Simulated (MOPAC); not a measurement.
# Te2Mo at PM7: moving one setting at a time

Which settings matter? One reference run, then one change at a time; some changes are unwise on purpose.

Computed with MOPAC 23.2.5 (PM7, atoms fixed, no spin polarisation, unless a step's input says otherwise).

### 1 The structure to begin with

Symmetry: P-3m1, No. 164, trigonal system. Conventional cell: a = 3.519 Å, b = 3.519 Å, c = 7.214 Å, α = 90.00°, β = 90.00°, γ = 120.00°. Mo (site symmetry -3m) has 6 Te at 2.73 Å as nearest neighbours. Around Te (site symmetry 3m) lie 3 Mo at 2.73 Å.

As a file:

```
Mo Te
1.0
     3.51945    0.00000    0.00000
    -1.75973    3.04794    0.00000
     0.00000    0.00000    7.21445
Mo Te
1 2
Direct
  0.00000 0.00000 0.00000
  0.33333 0.66667 0.25342
  0.66667 0.33333 0.74658
```

The structure type (1T (CdI2) bulk) is imposed and need not be the compound's stable one.

### 2 The reference run

The gap of PM6 and PM7 is a difference of Hartree-Fock-like orbital energies, with no screening; it often comes out too large, and it hangs on the parameters.

The input, run.mop:

```
PM7 1SCF GRADIENTS AUX(PRECISION=6) THREADS=1
crystal as a cluster of 3x3x2 conventional cells

Mo 0.000000 1 0.000000 1 0.000000 1
Te 0.000000 1 2.031958 1 1.828255 1
Te 1.759727 1 1.015979 1 5.386198 1
Mo 0.000000 1 0.000000 1 7.214453 1
Te 0.000000 1 2.031958 1 9.042708 1
Te 1.759727 1 1.015979 1 12.600651 1
Mo -1.759727 1 3.047937 1 0.000000 1
Te -1.759727 1 5.079895 1 1.828255 1
Te 0.000000 1 4.063916 1 5.386198 1
Mo -1.759727 1 3.047937 1 7.214453 1
Te -1.759727 1 5.079895 1 9.042708 1
Te 0.000000 1 4.063916 1 12.600651 1
Mo -3.519455 1 6.095874 1 0.000000 1
Te -3.519455 1 8.127832 1 1.828255 1
Te -1.759727 1 7.111853 1 5.386198 1
Mo -3.519455 1 6.095874 1 7.214453 1
Te -3.519455 1 8.127832 1 9.042708 1
Te -1.759727 1 7.111853 1 12.600651 1
Mo 3.519455 1 0.000000 1 0.000000 1
Te 3.519455 1 2.031958 1 1.828255 1
Te 5.279182 1 1.015979 1 5.386198 1
Mo 3.519455 1 0.000000 1 7.214453 1
Te 3.519455 1 2.031958 1 9.042708 1
Te 5.279182 1 1.015979 1 12.600651 1
Mo 1.759727 1 3.047937 1 0.000000 1
Te 1.759727 1 5.079895 1 1.828255 1
Te 3.519455 1 4.063916 1 5.386198 1
Mo 1.759727 1 3.047937 1 7.214453 1
Te 1.759727 1 5.079895 1 9.042708 1
Te 3.519455 1 4.063916 1 12.600651 1
Mo 0.000000 1 6.095874 1 0.000000 1
Te 0.000000 1 8.127832 1 1.828255 1
Te 1.759727 1 7.111853 1 5.386198 1
Mo 0.000000 1 6.095874 1 7.214453 1
Te 0.000000 1 8.127832 1 9.042708 1
Te 1.759727 1 7.111853 1 12.600651 1
Mo 7.038909 1 0.000000 1 0.000000 1
Te 7.038909 1 2.031958 1 1.828255 1
Te 8.798636 1 1.015979 1 5.386198 1
Mo 7.038909 1 0.000000 1 7.214453 1
Te 7.038909 1 2.031958 1 9.042708 1
Te 8.798636 1 1.015979 1 12.600651 1
Mo 5.279182 1 3.047937 1 0.000000 1
Te 5.279182 1 5.079895 1 1.828255 1
Te 7.038909 1 4.063916 1 5.386198 1
Mo 5.279182 1 3.047937 1 7.214453 1
Te 5.279182 1 5.079895 1 9.042708 1
Te 7.038909 1 4.063916 1 12.600651 1
Mo 3.519455 1 6.095874 1 0.000000 1
Te 3.519455 1 8.127832 1 1.828255 1
Te 5.279182 1 7.111853 1 5.386198 1
Mo 3.519455 1 6.095874 1 7.214453 1
Te 3.519455 1 8.127832 1 9.042708 1
Te 5.279182 1 7.111853 1 12.600651 1
Tv 10.558364 1 0.000000 1 0.000000 1
Tv -5.279182 1 9.143811 1 0.000000 1
Tv 0.000000 1 0.000000 1 14.428906 1
```

On the command line:

```bash
$ mopac run.mop
```

Output, cut to the lines that bear on the results:

```text
[...]
           Empirical Formula: Mo18 Te36  =    54 atoms
[...]
     SCF FIELD WAS ACHIEVED
[...]
                                                       MOPAC v23.2.5 Linux
          FINAL HEAT OF FORMATION =      19843.49329 KCAL/MOL =   83025.17594 KJ/MOL
          Calculated Heat of Formation is very large, re-run using keyword 'CHECK'
          H.o.F. per unit cell    =       1102.41629 KCAL, for 18 unit cells, unit cell = Mo1 Te2
          GRADIENT NORM           =      15676.61213          =       2133.31669 PER ATOM
          IONIZATION POTENTIAL    =          5.401850 EV
          HOMO LUMO ENERGIES (EV) =         -5.402 -2.600
          NO. OF FILLED LEVELS    =        162
          MOLECULAR WEIGHT        =       6320.5200         POINT GROUP:  C1
          VOLUME OF UNIT CELL     =       1393.020 CUBIC ANGSTROMS
          DENSITY                 =          7.534 GRAMS/CC
[...]
                             CARTESIAN COORDINATES
   1   Mo        0.000000000     0.000000000     0.000000000
   2   Te        0.000000000     2.031958000     1.828255000
   3   Te        1.759727000     1.015979000     5.386198000
   4   Mo        0.000000000     0.000000000     7.214453000
   5   Te        0.000000000     2.031958000     9.042708000
   6   Te        1.759727000     1.015979000    12.600651000
   7   Mo       -1.759727000     3.047937000     0.000000000
   8   Te       -1.759727000     5.079895000     1.828255000
   9   Te        0.000000000     4.063916000     5.386198000
  10   Mo       -1.759727000     3.047937000     7.214453000
  11   Te       -1.759727000     5.079895000     9.042708000
  12   Te        0.000000000     4.063916000    12.600651000
  13   Mo       -3.519455000     6.095874000     0.000000000
[...]
              NET ATOMIC CHARGES AND DIPOLE CONTRIBUTIONS
  ATOM NO.   TYPE          CHARGE      No. of ELECS.   s-Pop       p-Pop       d-Pop
    1         Mo           0.469982        5.5300     0.65755     0.08754     4.78493
    2         Te          -0.234848        6.2348     1.76531     4.46953
    3         Te          -0.235003        6.2350     1.76531     4.46970
    4         Mo           0.469982        5.5300     0.65755     0.08754     4.78493
    5         Te          -0.234848        6.2348     1.76531     4.46953
    6         Te          -0.235003        6.2350     1.76531     4.46970
    7         Mo           0.469990        5.5300     0.65762     0.08754     4.78485
    8         Te          -0.235087        6.2351     1.76530     4.46978
    9         Te          -0.234888        6.2349     1.76531     4.46958
   10         Mo           0.469991        5.5300     0.65762     0.08754     4.78485
   11         Te          -0.235087        6.2351     1.76530     4.46978
   12         Te          -0.234889        6.2349     1.76531     4.46958
[...]
 * JOB ENDED NORMALLY *
[...]
```

It took 6 s on 1 thread of Arm Neoverse V1, shared host; peak memory 0.032 GiB.

Gap 2.80 eV. The 54 atoms of the cluster fold only a few k-points onto the zone centre, so gap and energy may not be converged in the cluster's size. The state is unphysical (a heat of formation of +367 kcal/mol an atom), so these numbers say nothing of the crystal.

### 3 Change: method = PM6-D3H4

Edit run.mop of step 2 so:

```diff
@@ -1,2 +1,2 @@
-PM7 1SCF GRADIENTS AUX(PRECISION=6) THREADS=1
+PM6-D3H4 1SCF GRADIENTS AUX(PRECISION=6) THREADS=1
 crystal as a cluster of 3x3x2 conventional cells
```

On the command line:

```bash
$ mopac run.mop
```

Output, cut to the lines that bear on the results:

```text
[...]
           Empirical Formula: Mo18 Te36  =    54 atoms
[...]
     SCF FIELD WAS ACHIEVED
[...]
                                                       MOPAC v23.2.5 Linux
          FINAL HEAT OF FORMATION =     -13775.60140 KCAL/MOL =  -57637.11624 KJ/MOL
          H.o.F. per unit cell    =       -765.31119 KCAL, for 18 unit cells, unit cell = Mo1 Te2
          GRADIENT NORM           =       1691.51472          =       230.18600 PER ATOM
          IONIZATION POTENTIAL    =          7.209884 EV
          HOMO LUMO ENERGIES (EV) =         -7.210 -4.746
          NO. OF FILLED LEVELS    =        162
          MOLECULAR WEIGHT        =       6320.5200         POINT GROUP:  C1
          VOLUME OF UNIT CELL     =       1393.020 CUBIC ANGSTROMS
          DENSITY                 =          7.534 GRAMS/CC
                              A   =         10.558 ANGSTROMS
                              B   =         10.558 ANGSTROMS
                              C   =         14.429 ANGSTROMS
[...]
              NET ATOMIC CHARGES AND DIPOLE CONTRIBUTIONS
  ATOM NO.   TYPE          CHARGE      No. of ELECS.   s-Pop       p-Pop       d-Pop
    1         Mo          -0.723508        6.7235     1.61951     2.85360     2.25039
    2         Te           0.330155        5.6698     1.71381     3.95603
    3         Te           0.412721        5.5873     1.71453     3.87274
    4         Mo          -0.762108        6.7621     1.62426     2.87760     2.26025
    5         Te           0.412346        5.5877     1.71451     3.87314
    6         Te           0.331034        5.6690     1.71384     3.95513
    7         Mo          -0.724045        6.7240     1.61947     2.85430     2.25027
    8         Te           0.330581        5.6694     1.71382     3.95560
    9         Te           0.412513        5.5875     1.71451     3.87297
   10         Mo          -0.762164        6.7622     1.62425     2.87791     2.26001
   11         Te           0.412740        5.5873     1.71453     3.87273
   12         Te           0.330386        5.6696     1.71382     3.95579
[...]
 * JOB ENDED NORMALLY *
[...]
```

Run time: 37 s. Hardware: 1 thread of Arm Neoverse V1, shared host; peak memory 0.048 GiB.

Totals of another method or basis aren't compared here. The state is unphysical (a heat of formation of -255 kcal/mol an atom), so these numbers say nothing of the crystal.

### 4 Change: method = RM1

Edit run.mop of step 3 so:

```diff
@@ -1,2 +1,2 @@
-PM6-D3H4 1SCF GRADIENTS AUX(PRECISION=6) THREADS=1
+RM1 1SCF GRADIENTS AUX(PRECISION=6) THREADS=1
 crystal as a cluster of 3x3x2 conventional cells
```

On the command line:

```bash
$ mopac run.mop
```

Output:

```text
[... start of the log left out ...]
    46        Mo          5.2792      3.0479      7.2145
    47        Te          5.2792      5.0799      9.0427
    48        Te          7.0389      4.0639     12.6007
    49        Mo          3.5195      6.0959      0.0000
    50        Te          3.5195      8.1278      1.8283
    51        Te          5.2792      7.1119      5.3862
    52        Mo          3.5195      6.0959      7.2145
    53        Te          3.5195      8.1278      9.0427
    54        Te          5.2792      7.1119     12.6007

 DATA ARE NOT AVAILABLE FOR ELEMENT NO. 42
 DATA ARE NOT AVAILABLE FOR ELEMENT NO. 52

          SOME ELEMENTS HAVE BEEN SPECIFIED FOR WHICH
          NO PARAMETERS ARE AVAILABLE.  CALCULATION STOPPED.

          Parameters for some elements are missing

           Empirical Formula: Mo18 Te36  =    54 atoms

 ******************************************************************************
 *                                                                            *
 *     Error and normal termination messages reported in this calculation     *
 *                                                                            *
 * Parameters for some elements are missing                                   *
 * JOB ENDED NORMALLY                                                         *
 *                                                                            *
 ******************************************************************************

 TOTAL JOB TIME:             0.00 SECONDS

 == MOPAC DONE ==
```

It took 0.05 s on 1 thread of Arm Neoverse V1, shared host; peak memory 0.014 GiB.

The program refused the job: «Parameters for some elements are missing».

### 5 Change: method = PM3

Edit run.mop of step 4 so:

```diff
@@ -1,2 +1,2 @@
-RM1 1SCF GRADIENTS AUX(PRECISION=6) THREADS=1
+PM3 1SCF GRADIENTS AUX(PRECISION=6) THREADS=1
 crystal as a cluster of 3x3x2 conventional cells
```

On the command line:

```bash
$ mopac run.mop
```

Output:

```text
[... start of the log left out ...]
    46        Mo          5.2792      3.0479      7.2145
    47        Te          5.2792      5.0799      9.0427
    48        Te          7.0389      4.0639     12.6007
    49        Mo          3.5195      6.0959      0.0000
    50        Te          3.5195      8.1278      1.8283
    51        Te          5.2792      7.1119      5.3862
    52        Mo          3.5195      6.0959      7.2145
    53        Te          3.5195      8.1278      9.0427
    54        Te          5.2792      7.1119     12.6007

 DATA ARE NOT AVAILABLE FOR ELEMENT NO. 42
 Te: (PM3): J. J. P. STEWART, J. COMP. CHEM. 12, 320-341 (1991).

          SOME ELEMENTS HAVE BEEN SPECIFIED FOR WHICH
          NO PARAMETERS ARE AVAILABLE.  CALCULATION STOPPED.

          Parameters for some elements are missing

           Empirical Formula: Mo18 Te36  =    54 atoms

 ******************************************************************************
 *                                                                            *
 *     Error and normal termination messages reported in this calculation     *
 *                                                                            *
 * Parameters for some elements are missing                                   *
 * JOB ENDED NORMALLY                                                         *
 *                                                                            *
 ******************************************************************************

 TOTAL JOB TIME:             0.00 SECONDS

 == MOPAC DONE ==
```

Wall time 0.05 s (1 thread of Arm Neoverse V1, shared host); peak memory 0.014 GiB.

The program refused the job: «Parameters for some elements are missing».

(Part 1 of 2 ends here.)
